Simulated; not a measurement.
Computed with an electronic-structure code, DFT PBE, scalar-relativistic, plane waves, PAW. Cutoff 420 eV, Γ-centred meshes of about 0.25 Å⁻¹ or finer for metals and 0.3 Å⁻¹ for insulators (2π included), Gaussian smearing. No spin polarisation.

Structures of KPd2Se2I, relaxed with PBE:

A.

```cif
data_structure
_symmetry_space_group_name_H-M 'Cmmm'
_symmetry_Int_Tables_number 65
_cell_length_a 5.5483
_cell_length_b 19.2590
_cell_length_c 3.6860
_cell_angle_alpha 90.000
_cell_angle_beta 90.000
_cell_angle_gamma 90.000
_cell_volume 393.86
loop_
_atom_site_label
_atom_site_type_symbol
_atom_site_symmetry_multiplicity
_atom_site_Wyckoff_symbol
_atom_site_fract_x
_atom_site_fract_y
_atom_site_fract_z
_atom_site_occupancy
K1 K 2 b 0.50000 0.00000 0.00000 1
Pd1 Pd 4 f 0.25000 0.25000 0.50000 1
Se1 Se 4 i 0.50000 0.30582 0.00000 1
I1 I 2 d 0.00000 0.00000 0.50000 1
```

B.

```cif
data_structure
_symmetry_space_group_name_H-M 'P4mm'
_symmetry_Int_Tables_number 99
_cell_length_a 4.7559
_cell_length_b 4.7559
_cell_length_c 7.8789
_cell_angle_alpha 90.000
_cell_angle_beta 90.000
_cell_angle_gamma 90.000
_cell_volume 178.21
loop_
_atom_site_label
_atom_site_type_symbol
_atom_site_symmetry_multiplicity
_atom_site_Wyckoff_symbol
_atom_site_fract_x
_atom_site_fract_y
_atom_site_fract_z
_atom_site_occupancy
K1 K 1 b 0.50000 0.50000 0.39590 1
Pd1 Pd 1 b 0.50000 0.50000 0.92366 1
Pd2 Pd 1 a 0.00000 0.00000 0.13876 1
Se1 Se 2 c 0.50000 0.00000 0.01705 1
I1 I 1 a 0.00000 0.00000 0.50759 1
```

C.

```cif
data_structure
_symmetry_space_group_name_H-M 'I4/mmm'
_symmetry_Int_Tables_number 139
_cell_length_a 4.8397
_cell_length_b 4.8397
_cell_length_c 14.6831
_cell_angle_alpha 90.000
_cell_angle_beta 90.000
_cell_angle_gamma 90.000
_cell_volume 343.92
loop_
_atom_site_label
_atom_site_type_symbol
_atom_site_symmetry_multiplicity
_atom_site_Wyckoff_symbol
_atom_site_fract_x
_atom_site_fract_y
_atom_site_fract_z
_atom_site_occupancy
K1 K 2 a 0.00000 0.00000 0.00000 1
Pd1 Pd 4 e 0.00000 0.00000 0.30351 1
Se1 Se 4 d 0.50000 0.00000 0.25000 1
I1 I 2 b 0.50000 0.50000 0.00000 1
```

With PBE the energies per atom relative to A are: B −12 meV, C −40 meV.

Question: What do the differences become with r2SCAN (500 eV) at these PBE geometries?

Answer: The order stays C < B < A.

```json
{"cell": "A", "group": "Cmmm", "coarse PBE screen (meV/atom, to 10)": "0", "PBE, fine mesh (meV/atom)": "0", "r2SCAN at the PBE cell (meV/atom)": "0", "r2SCAN pressure (GPa)": "-1.0", "gap PBE (eV)": "0.00", "gap r2SCAN (eV)": "0.00"}
{"cell": "B", "group": "P4mm", "coarse PBE screen (meV/atom, to 10)": "10", "PBE, fine mesh (meV/atom)": "-12", "r2SCAN at the PBE cell (meV/atom)": "-19", "r2SCAN pressure (GPa)": "-1.2", "gap PBE (eV)": "0.00", "gap r2SCAN (eV)": "0.00"}
{"cell": "C", "group": "I4/mmm", "coarse PBE screen (meV/atom, to 10)": "-30", "PBE, fine mesh (meV/atom)": "-40", "r2SCAN at the PBE cell (meV/atom)": "-46", "r2SCAN pressure (GPa)": "-1.2", "gap PBE (eV)": "0.00", "gap r2SCAN (eV)": "0.00"}
```

Energies count from A, gaps are read on the mesh, and pressure is positive in compression.

The k mesh leaves some 4 meV/atom of noise in the energy of each metallic cell. No dispersion correction is applied, so the spacing and binding between layers, chains or molecules are poorly described (Cmmm), and this can change margins and order among such cells. These runs have no spin–orbit coupling, which can matter for I. Trial moments fell under 0.15 μB along the way in Cmmm, P4mm and I4/mmm; another start might hold them. With atoms moved at random, C (by 17 meV/atom) fell into a lower structure. A and B had no clear such test and can be saddle points.

Wall-clock times, where recorded: PBE single point (6 runs, 6 atoms), 21 to 38 s each on one thread; r2SCAN single point (3 runs, 6 atoms), 47 to 71 s each on one thread; PBE cell relaxation (3 runs, 6 atoms), 56 s to 3.2 min each on one thread; PBE phonon run, 8.5 min on 3 threads. They ran on Intel Xeon 6975P-C (Granite Rapids). Launch command of the longest: `dft run input.yaml --threads 3 --pin off --max-ram 7680MiB --backend cpu --events-out ev --progress --plain --runs-dir out`. The times give a sense of scale, and aren't a controlled comparison. The hosts were shared with other jobs. The program was a development build.
